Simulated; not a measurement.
NbN under strain: Field gradients at the nuclei

The cell is a structure deposited in the COD, relaxed with PBE at fixed cell and then changed (z stretched by 1 %, ions relaxed).

```
CELL_PARAMETERS angstrom
0.00000 2.19450 2.21645
2.19450 0.00000 2.21645
2.19450 2.19450 0.00000
ATOMIC_POSITIONS crystal
Nb 0.50000 0.50000 0.50000
N 0.00000 0.00000 0.00000
```

Sites (sets of like atoms) are named by element and the number of their first atom in this list.

All values are calculated (DFT, PBE, plane waves and PAW, scalar-relativistic, collinear spin, 420 eV cutoff, Γ-centred 18×18×18 k-points, Fermi–Dirac smearing 0.05 eV), not measured. Start moments as typed (μB): 2 on each Nb, none on the rest.

V_zz is the principal component of the electric field gradient with the largest magnitude, η = (V_xx − V_yy)/V_zz and C_Q = eQV_zz/h. Directions are in the Cartesian axes of the cell vectors above, for the atom listed; none is given where the gradient is under 0.02 or η is above 0.95.

Problem. What field gradients does the calculation give at each kind of site?

Solution. 

```
site  first atom          first shell  V_zz (10²¹ V/m²)     η  direction of V_zz (x, y, z)
  Nb           1   6 N at 2.19–2.22 Å              1.74  0.00               0.00 0.00 1.00
   N           2  6 Nb at 2.19–2.22 Å              0.37  0.00               0.00 0.00 1.00
```

An axis of threefold or higher order runs through Nb and N, so V_zz lies along it and η is zero.

The run finds no gap above 0.1 eV (a metal, or nearly one), so the gradients can move by 10 % or more with the k-mesh. Without spin–orbit coupling (the program notes it for Nb) the gradients can shift by some per cent, and by up to a factor of two, as the program warns. The start moments die out, and the run ends without spin.

The run behind this (2 atoms in its input) took 26 s of wall time on one thread of Intel Xeon Platinum 8488C (Sapphire Rapids), with a peak memory of 0.64 GiB. The command was `dft run input.yaml --threads 1 --pin off --max-ram 3072MiB --backend cpu --events-out ev --progress --plain --runs-dir out`. The host was shared, and the program was a development build.
